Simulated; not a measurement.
This run works on a generated trial structure, not on a known crystal.

Input and command of a plane-wave DFT calculation:

```yaml
crystal:
  lattice:
    - [3.5341370471, -0.0265017017, -0.0602171063]
    - [-0.0405397165, 5.5483529429, -0.0705374999]
    - [-0.0999861062, -0.0765654589, 6.140344229]
  atoms:
    - { symbol: Ni, position: [0.0050337972, 0.7023964994, 0.8107128208] }
    - { symbol: Ni, position: [0.5062975354, 0.2758752758, 0.3242180283] }
    - { symbol: Ge, position: [-0.0297958732, 0.9618504416, 0.4152173289] }
    - { symbol: Ge, position: [0.4767434945, 0.6087442943, 0.6198748647] }
    - { symbol: Ge, position: [0.5334724037, 0.0326143424, 0.905031802] }
    - { symbol: Ge, position: [-0.0052032995, 0.4275423423, 0.062528002] }
    - { symbol: Pt, position: [0.5322745222, 0.7341396335, 0.164078206] }
    - { symbol: Pt, position: [-0.0188225802, 0.2568371707, 0.6983389476] }
basis:
  ecutwfc: 420
kpoints:
  mp_grid: { grid: [6, 4, 4] }
hamiltonian:
  xc: pbe
scf:
  occupations: { method: gaussian, width: 0.2 }
  lower_state_search: "off"
output:
  forces: true
  stress: true
  eigenvalues: true
relax:
  adjacent_minimum: "off"
  f_tol: 0.025
  max_steps: 60
  cell: { stress_tol: 0.25 }
```

```bash
dft run input.yaml --threads 4 --pin off --max-ram 8192MiB --backend cpu --events-out ev --progress --plain --runs-dir out
```

Processor: Intel(R) Xeon(R) Processor @ 2.70GHz, 4 threads, on a host shared with other jobs.

Q: Estimate time, memory and problem size.

A: About 2.6 min, peak memory 0.8 GiB. It solves 77 bands at 52 k points (after reduction by symmetry) with about 2385 plane waves (on the last cell), in 53 SCF iterations over 7 ionic steps.
